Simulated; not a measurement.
The elements of this relaxed trial crystal are hidden behind letters.

```
lattice vectors (Å)
   0.0000    2.2623   11.1179
   1.5773    0.0000   11.1179
   1.5773    2.2623    0.0000
fractional positions
X 0.0000 0.0000 0.0000
Z 0.7998 0.7998 0.2002
Z 0.2002 0.2002 0.7998
Z 0.6010 0.6010 0.3990
Z 0.3990 0.3990 0.6010
```

The calculation used an electronic-structure code, DFT PBE, scalar-relativistic, plane waves, PAW. Cutoff 420 eV, Γ-centred 12×12×12 mesh (5-atom cell), Gaussian smearing of 0.10 eV, no spin polarisation.

* Space group: Fmmm (No. 69)
* Conventional cell: a = 3.155 Å, b = 4.525 Å, c = 22.236 Å
* Volume per atom: 15.87 Å³
* Density: 9.03 g/cm³
* Formation energy: −0.05 eV/atom
* Gap on the 12×12×12 mesh of the 5-atom cell: 0 eV (a metal)

Energies are uncorrected and count from the elements' standard states at the same level.

Question: X is a d-block element of period 4 and Z is a d-block element of period 5. Which elements are they?

Answer: X = Ti, Z = Mo, so the formula is TiMo4. Density times volume gives a mean mass of 9.03 × 15.87/1.6605 = 86.3 u per atom, and this set has 86.3 u. Among the elements that the hints allow, noble gases aside, only these give it. Ti is surrounded by 4 Mo at 2.74 Å, 4 Ti at 2.76 Å, 2 Ti at 3.15 Å and 4 Mo at 3.19 Å; around Mo on its first site lie 8 Mo at 2.71–2.76 Å and 6 Mo at 3.15–3.17 Å; Mo on its second site has 6 Mo at 2.71–2.76 Å, 2 Ti at 2.74 Å, 4 Mo at 3.15–3.16 Å and 2 Ti at 3.19 Å.

A structure relaxed within its symmetry needn't be a true minimum. Another cell of the same search, in R-3m, lies 89 meV/atom lower, so this cell isn't the stable form at this level.

Wall times with 5 atoms in the input, where recorded: PBE single point, 42 s; PBE cell relaxation (3 runs), 47 s to 5.4 min each. They ran on one thread of Arm Neoverse V2. Launch command: `dft run input.yaml --threads 1 --pin off --max-ram 2560MiB --backend cpu --events-out ev --progress --plain --runs-dir out`. The times give a sense of scale, and aren't a controlled comparison. The hosts were shared, so the times are rough. The program was a development build.
